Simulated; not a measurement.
Computed with an electronic-structure code, DFT PBE, scalar-relativistic, plane waves, PAW. The screen uses 420 eV, coarse Γ-centred meshes (up to 0.6 Å⁻¹ on the start cell), Gaussian smearing of 0.15 eV, tolerances of 0.08 eV/Å and 0.8 GPa and 16 steps at most, with the symmetry of each start kept. No spin polarisation. Energies are free energies per atom, good to about 0.1 eV/atom between metallic cells, end volumes are rough, and groups of ends are read at 0.1 Å.

Two trial cells of ScTl₃SbBr₃, not yet relaxed:

A.

```
CELL_PARAMETERS angstrom
3.97277 0.00000 0.00000
0.00000 3.97277 0.00000
0.00000 0.00000 12.73739
ATOMIC_POSITIONS crystal
Sc 0.00000 0.00000 0.00000
Tl 0.50000 0.50000 0.26817
Tl 0.00000 0.00000 0.50000
Tl 0.50000 0.50000 0.73183
Sb 0.50000 0.50000 0.00000
Br 0.00000 0.00000 0.27111
Br 0.50000 0.50000 0.50000
Br 0.00000 0.00000 0.72889
```

B.

```
CELL_PARAMETERS angstrom
4.31845 0.00000 0.00000
0.00000 4.31845 0.00000
0.00000 0.00000 12.42589
ATOMIC_POSITIONS crystal
Sc 0.00000 0.00000 0.50000
Tl 0.50000 0.50000 0.75442
Tl 0.00000 0.00000 0.00000
Tl 0.50000 0.50000 0.24558
Sb 0.50000 0.50000 0.50000
Br 0.00000 0.00000 0.74999
Br 0.50000 0.50000 0.00000
Br 0.00000 0.00000 0.25001
```

Problem. Which is lower as given, and which after relaxing?

Solution. As given, B is lower by 0.41 eV/atom. Relaxed, both fall into the same structure. A goes from P4/mmm at 25.1 Å³/atom to P4/mmm at 36.8 Å³/atom and gains 0.57 eV/atom. B goes from P4/mmm at 29.0 Å³/atom to P4/mmm at 37.1 Å³/atom and gains 0.16 eV/atom. The closest pair in A goes from Sc–Sb and Tl–Br at 2.81 Å to Sc–Br at 2.73 Å. The closest pair in B goes from Tl–Br at 3.05 Å to Sc–Br at 2.72 Å. At the end, in A: Sc has 2 Br at 2.73 Å and 4 Sb at 3.17 Å; around Tl on a site of symmetry 4mm lie 1 Sb at 3.15 Å and 4 Br at 3.19 Å; around Sb lie 2 Tl at 3.15 Å and 4 Sc at 3.17 Å; around Br on a site of symmetry 4mm lie 1 Sc at 2.73 Å and 4 Tl at 3.19 Å; 2 more sites not described.

No dispersion correction is applied, so the spacing and binding between layers, chains or molecules are poorly described (P4/mmm at 36.8 Å³/atom, P4/mmm at 37.1 Å³/atom), and this can change margins and order among such cells. These runs have no spin–orbit coupling, which can matter for Sb and Tl.

Of two of the runs behind this (PBE cell relaxation; inputs of 8 atoms), the shorter took 30 s of wall time and the longer 34 s, on one thread of Arm Neoverse V1. Launch command: `dft run input.yaml --threads 1 --pin off --max-ram 2560MiB --backend cpu --events-out ev --progress --plain --runs-dir out`. The hosts were shared, and the program was a development build.
